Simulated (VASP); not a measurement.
ZnP:

```
Zn P
1.0
     3.41939    0.00000    0.00000
     0.00000    3.41939    0.00000
     0.00000    0.00000    3.41939
Zn P
1 1
Direct
  0.00000 0.00000 0.00000
  0.50000 0.50000 0.50000
```

The cell was built by a generator and needn't be a form met in nature.

```yaml
Program: VASP 6.6.1
Task: relaxation of cell and atoms
Functional: PBE
Potentials_or_basis: VASP PAW PBE potentials, release 64 (Zn, P)
Cutoff: 600 eV
k_mesh: 8 × 8 × 8
Occupations: gaussian, width 0.05 eV
Spin: no spin polarisation
```

At the start: pressure -11.8 GPa; volume 19.99 Å³/atom.

Question: How do energy, volume and symmetry change on relaxing?

Answer: Over 3 steps the energy falls by 200.8 meV/atom and the volume is 15.69 Å³/atom (-21.5 %); space group Pm-3m (No. 221, to 0.05 Å).

Step by step:
```csv
step,energy change (eV),largest force (eV/Å),pressure (GPa),volume (Å³)
1,0.0000,0.0000,-11.83,39.98
2,-0.3979,0.0000,-1.77,32.03
3,-0.4016,0.0000,0.09,31.37
```

Final structure:
```xyz
2
Lattice="3.1540 0.0000 0.0000 0.0000 3.1540 0.0000 0.0000 0.0000 3.1540" Properties=species:S:1:pos:R:3 pbc="T T T"
Zn    0.0000    0.0000    0.0000
P     1.5770    1.5770    1.5770
```

Caveat: the volume moved by over 15 % at a fixed basis, so the end points are rough.

Timing: the PBE cell relaxation behind this (2 atoms in its input) took 22 s (wall time) on one MPI rank of Intel Xeon 6975P-C (Granite Rapids). Launch command: `mpirun -np 1 vasp_std > vasp.out`. The host was shared with other jobs.
